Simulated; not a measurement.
The cell below belongs to a search over invented structures; it isn't taken from experiment.

Input and command of a plane-wave DFT calculation:

```yaml
crystal:
  lattice:
    - [4.28343933, 0.0, 0.0]
    - [0.0, 4.28343933, 0.0]
    - [0.0, 0.0, 7.61698291]
  atoms:
    - { symbol: Mg, position: [0.0, 0.0, 0.32361246] }
    - { symbol: Mg, position: [0.0, 0.0, 0.67638754] }
    - { symbol: Mg, position: [0.5, 0.5, 0.0] }
    - { symbol: Se, position: [0.0, 0.0, 0.0] }
    - { symbol: Se, position: [0.0, 0.5, 0.0] }
    - { symbol: Se, position: [0.5, 0.0, 0.0] }
basis:
  ecutwfc: 420
kpoints:
  mp_grid: { grid: [3, 3, 2] }
hamiltonian:
  xc: pbe
scf:
  occupations: { method: gaussian, width: 0.15 }
  lower_state_search: "off"
output:
  forces: true
  stress: true
  eigenvalues: true
relax:
  adjacent_minimum: "off"
  f_tol: 0.08
  max_steps: 16
  cell: { stress_tol: 0.8 }
```

```bash
dft run input.yaml --threads 1 --pin off --max-ram 2304MiB --backend cpu --events-out ev --progress --plain --runs-dir out
```

Processor: Intel(R) Xeon(R) Processor @ 2.30GHz, 1 thread, on a host shared with other jobs.

Estimate time, memory and problem size.

About 85 s, peak memory 0.51 GiB. It solves 47 bands at 6 k points (after reduction by symmetry) with about 4861 plane waves (on the last cell), in 111 SCF iterations over 13 ionic steps.
